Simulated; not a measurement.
Level of theory: DFT PBE, scalar-relativistic, plane waves, PAW. Settings: cutoff 420 eV, Γ-centred meshes spaced at most about 0.3 Å⁻¹, and about 0.25 Å⁻¹ or finer for metals (2π included), Gaussian smearing. No spin polarisation.

Each guess is relaxed in cell and atoms at zero pressure, on a coarse mesh first where it starts far from rest and then on a converged one. The steps can't lower the symmetry of the start, but it can rise. Energies are static (0 K, no zero-point motion).

Two unrelaxed guesses for Ba3SbS2:

A.

```
Ba Sb S
1.0
     3.05343    1.76290    7.18402
    -3.05343    1.76290    7.18402
     0.00000   -3.52580    7.18402
Ba Sb S
3 1 2
Direct
  0.68604 0.68604 0.68604
  0.31396 0.31396 0.31396
  0.50000 0.50000 0.50000
  0.00000 0.00000 0.00000
  0.19666 0.19666 0.19666
  0.80334 0.80334 0.80334
```

B.

```
Ba Sb S
1.0
     5.36416    0.00000    0.00000
    -2.68208    4.64550    0.00000
     0.00000    0.00000    8.60719
Ba Sb S
3 1 2
Direct
  0.33333 0.66667 0.64600
  0.66667 0.33333 0.35400
  0.00000 0.00000 0.50000
  0.00000 0.00000 0.00000
  0.33333 0.66667 0.25575
  0.66667 0.33333 0.74425
```

Question: Which guess leads to the lower structure, and by how much?

Answer: B ends lower, by 26 meV/atom. A: R-3m at 38.7 Å³/atom → R-3m at 36.2 Å³/atom; B: P-3m1 at 35.7 Å³/atom → P-3m1 at 36.6 Å³/atom. Counting S or Sb atoms around Ba (for each partner element, those within 1.25 times its shortest distance or 1.15 times the sum of covalent radii, where it is the nearest in units of that sum or under 1.3), the end of A and the end of B both have Ba 6. End of A. Conventional cell: a = 4.486 Å, c = 37.352 Å. Ba on a site of symmetry 3m has 3 S at 3.21 Å and 3 Sb at 3.57 Å; around Sb lie 6 Ba at 3.57 Å, 2 S at 4.35 Å and 6 Sb at 4.49 Å; S is surrounded by 6 Ba at 3.20–3.21 Å and 1 Sb at 4.35 Å; 1 more site not described. End of B. Conventional cell: a = 4.560 Å, c = 12.180 Å. Ba on a site of symmetry 3m has 3 S at 3.21 Å and 3 Sb at 3.56 Å; around Sb lie 6 Ba at 3.56 Å; S has 6 Ba at 3.21–3.22 Å; 1 more site not described.

Ends held by symmetry can be saddle points. For metals, differences of a few meV/atom aren't resolved. These runs have no spin–orbit coupling, which can matter for Sb. In P-3m1, R-3m an odd number of electrons in the primitive cell allows no gap without spin; a larger cell or a magnetic state could open one. A magnetic state wasn't ruled out in cells without spin, among them P-3m1, R-3m.
